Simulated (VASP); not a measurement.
A run of VASP 6.6.1:

The input INCAR:

```
SYSTEM = TlBr
PREC = Accurate
ENCUT = 520
EDIFF = 1E-7
ISMEAR = -1
SIGMA = 0.02
LREAL = .False.
LASPH = .True.
NELM = 100
ALGO = Normal
ISIF = 2
LWAVE = .False.
LCHARG = .False.
GGA = PE
NBANDS = 17
```

The input KPOINTS:

```
Automatic mesh
0
Gamma
  8 8 8
  0 0 0
```

Contents of POSCAR:

```
TlBr
1.0
    0.0000000000      3.3857452266      3.3857452266
    3.3857452266      0.0000000000      3.3857452266
    3.3857452266      3.3857452266      0.0000000000
Tl Br
1 1
Direct
    0.0000000000      0.0000000000      0.0000000000
    0.5000000000      0.5000000000      0.5000000000
```

Potentials or basis: VASP PAW PBE potentials, release 64 (Tl_d, Br).

The run is started by

```bash
$ cat potpaw_PBE.64/Tl_d/POTCAR potpaw_PBE.64/Br/POTCAR > POTCAR
$ mpirun -np 1 vasp_std > vasp.out
```

Hardware: 1 thread of AMD EPYC 7R13 Processor (Zen 3), on a shared host.

Q: How long does it take, and how much memory?

A: Wall time 37 s on 1 thread of AMD EPYC 7R13 Processor (Zen 3), with other jobs on the host, peak memory 0.19 GiB. Counts: scf iterations 14, k points 29.
